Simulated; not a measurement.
A relaxed cell of NbP is given with its symmetry left out. The cell was found from a structure generator's guess, not taken from experiment.

These are results of DFT PBE, scalar-relativistic, plane waves, PAW, not measurements. Cutoff 420 eV, Γ-centred mesh, Gaussian smearing, no spin polarisation.

The sheet is periodic along a and b; c holds vacuum.

```
CELL_PARAMETERS angstrom
4.24399 0.00000 0.00000
0.00000 4.24399 0.00000
0.00000 0.00000 29.79410
ATOMIC_POSITIONS crystal
Nb 0.50000 0.50000 0.28529
Nb 0.00000 0.00000 0.28529
P 0.00000 0.50000 0.32837
P 0.50000 0.00000 0.24221
```

Energies over the elements count from the elements' standard structures at the same level, with no fitted energy shifts. The references include black phosphorus.

**Question.** What layer group does it have?

**Answer.** p4/nmm (No. 64). In-plane cell: a = 4.244 Å, b = 4.244 Å, γ = 90.0°, thickness 2.57 Å between the outermost nuclei. Nb at height 1.28 Å has 4 P at 2.48 Å; P at height 2.57 Å has 4 Nb at 2.48 Å.

**Question.** How far does it lie from the elements in energy?

**Answer.** −0.18 eV/atom. It lies below the elements, which doesn't yet make it stable against other compounds or structures.

**Question.** Is it a metal?

**Answer.** Yes, bands cross the Fermi level on the 12×12×1 mesh.

The last run used a 12×12×1 mesh for its 4-atom cell and Gaussian smearing of 0.10 eV. The cell is a metal run without spin; a magnetic state may lie lower. The reference form of P is held partly by dispersion forces, which this level lacks. A structure relaxed within its symmetry needn't be a true minimum.

Wall-clock times with 4 atoms in the input, where recorded: PBE single point (2 runs), 6.5 to 20 s each; PBE cell relaxation (2 runs), 65 to 94 s each. They ran on one thread of Arm Neoverse V2. Launch command: `dft run input.yaml --threads 1 --pin off --max-ram 2048MiB --backend cpu --events-out ev --progress --plain --runs-dir out`. Each time covers all that its run computed. The hosts were shared, and the program was a development build.
